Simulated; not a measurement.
Input (lattice in Å, positions in fractions of it; a bare `kind: paw` takes the build's default datasets)
```yaml
crystal:
  lattice:
    - [1.59163141, -0.84733161, 5.33394673]
    - [-0.01326636, 2.02398402, 5.3948065]
    - [-1.70714787, -0.89870747, 5.35963614]
  atoms:
    - { symbol: Cu, position: [0.770895, 0.593098, 0.110432], spin: 0.5 }
    - { symbol: Ca, position: [1.286812, 1.042237, 0.623555] }
    - { symbol: O, position: [1.018904, 0.906787, 0.35303] }
    - { symbol: F, position: [0.488372, 0.32131, -0.120966] }
kpoints:
  mp_grid: { grid: [3, 3, 3] }
hamiltonian:
  xc: pbe
  pseudopotentials: { kind: paw }
  hubbard: { sites: [{ species: Cu, l: d, u_eff: 7.0 }] }
scf:
  occupations: { method: fermi_dirac, width: 0.15 }
output:
  forces: true
  stress: true
magnetization:
  spin_polarized: true
```

These are results of an electronic-structure code, PBE+U, plane waves, PAW datasets (generated soft set 1), not measurements.

Q: Does this run converge?

A: Yes, in 14 iterations.

All starting moments vanished in the run, so it ended non-magnetic; a magnetic state may lie lower. The cell is a model and need not be the structure known for this compound.
